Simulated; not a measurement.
The calculation used DFT PBE, scalar-relativistic, plane waves, PAW. Settings: cutoff 420 eV, Γ-centred meshes spaced at most about 0.3 Å⁻¹, and about 0.25 Å⁻¹ or finer for metals (2π included), Gaussian smearing. No spin polarisation.

These are static total energies at zero pressure.

Two relaxed structures of Si7B:

1.

```
CELL_PARAMETERS angstrom
5.26402 0.00000 0.00000
0.00000 5.26402 0.00000
0.00000 0.00000 5.26402
ATOMIC_POSITIONS crystal
Si 0.22687 0.22687 0.22687
Si 0.00000 0.50000 0.50000
Si 0.50000 0.50000 0.00000
Si 0.50000 0.00000 0.50000
Si 0.77313 0.22687 0.77313
Si 0.77313 0.77313 0.22687
Si 0.22687 0.77313 0.77313
B 0.00000 0.00000 0.00000
```

2.

```
CELL_PARAMETERS angstrom
3.70147 0.00000 0.00000
0.00000 3.70147 0.00000
0.00000 0.00000 10.66894
ATOMIC_POSITIONS crystal
Si 0.00000 0.00000 0.50000
Si 0.00000 0.50000 0.36564
Si 0.50000 0.00000 0.63436
Si 0.00000 0.50000 0.90652
Si 0.50000 0.00000 0.09348
Si 0.50000 0.50000 0.76588
Si 0.50000 0.50000 0.23412
B 0.00000 0.00000 0.00000
```

Question: Which would you expect to be lower, and how large is the difference?

Answer: Cell 1 is lower, by 19 meV/atom. Cell 1 has Si and B ordered on diamond sites, space group P-43m (No. 215), 18.2 Å³/atom and no gap on its mesh; cell 2 has Si and B ordered on diamond sites, space group P-4m2 (No. 115), 18.3 Å³/atom and no gap. Cell 1 holds Si–Si bonds in all directions (shortest 2.36 Å); cell 2 holds Si–Si nets (shortest 2.32 Å). Even the lower one lies +0.11 eV/atom against the reference forms of the elements (uncorrected), so neither is stable at this level. In cell 1, around Si on a site of symmetry 3m lie 1 B at 2.07 Å and 3 Si at 2.36 Å; Si on a site of symmetry -42m is surrounded by 4 Si at 2.36 Å; B has 4 Si at 2.07 Å. In cell 2, around Si on a site of symmetry -4m2 lie 4 Si at 2.34 Å; around Si on a site of symmetry 2mm lie 4 Si at 2.32–2.34 Å; B is surrounded by 4 Si at 2.10 Å; 2 more sites not described. Both come from invented guesses.

The k mesh leaves some 4 meV/atom of noise in the energy of each metallic cell. Cells relaxed within their symmetry can be saddle points.
